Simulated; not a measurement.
Fluorite ZrS2 was relaxed with 5 functionals in a PAW code, cell and atoms free, the symmetry of the start kept (meshes: PBE 6×6×6, r2SCAN 6×6×6, PBEsol 6×6×6, LDA 6×6×6, HSE06 4×4×4). The cell comes from a prototype generator: it can be a known phase or a hypothetical one. Spin polarisation is off.

The HSE06 result:
```cif
data_structure
_symmetry_space_group_name_H-M 'P 1'
_symmetry_Int_Tables_number 1
_cell_length_a 4.4070
_cell_length_b 4.4070
_cell_length_c 4.4070
_cell_angle_alpha 60.000
_cell_angle_beta 60.000
_cell_angle_gamma 60.000
_cell_volume 60.52
loop_
_atom_site_label
_atom_site_type_symbol
_atom_site_fract_x
_atom_site_fract_y
_atom_site_fract_z
_atom_site_occupancy
Zr1 Zr 0.00000 0.00000 0.00000 1
S1 S 0.25000 0.25000 0.25000 1
S2 S 0.75000 0.75000 0.75000 1
```

It is cubic, Fm-3m (No. 225); conventional cell a = 6.232 Å, 20.17 Å³ an atom. Zr has 8 S at 2.70 Å; S has 4 Zr at 2.70 Å.

Problem. What lattice does PBE give?

Solution. a = 6.262 Å; the volume differs by +1.4 % from HSE06's. Around Zr lie 8 S at 2.71 Å; around S lie 4 Zr at 2.71 Å.

Problem. What lattice does r2SCAN give?

Solution. a = 6.257 Å; the volume differs by +1.2 % from HSE06's. Zr has 8 S at 2.71 Å; S has 4 Zr at 2.71 Å.

Problem. Held at the r2SCAN cell, what mean stress do LDA and PBE find, and does its sign point to their own minimum?

Solution. Yes. LDA -5.73 GPa, and its relaxed volume is -5.3 % from r2SCAN's; PBE +0.30 GPa, and its relaxed volume is +0.2 % from r2SCAN's. Compression counts positive, so a positive stress asks for a larger cell.

The cell is metallic with PBE, PBEsol, LDA, and these meshes limit the relaxed cells of a metal. A gap that a hybrid shows on its coarser mesh alone may close between the points.

Wall time of the runs with 3 atoms in the input: LDA single point, 2.9 s; PBE band structure, 6.1 s; LDA relaxation, 7.4 s; PBEsol relaxation, 7.8 s; PBE relaxation, 15 s; r2SCAN relaxation, 21 s; HSE06 relaxation, 1.7 min. They ran on 2 threads of AMD EPYC (Zen 3). Launch command: `dft run input.yaml --threads 2 --pin off --max-ram 2211MiB --backend cpu --events-out ev --progress --plain --runs-dir out`. The times give a sense of scale, and aren't a controlled comparison. The hosts were shared with other jobs. The program was a development build.
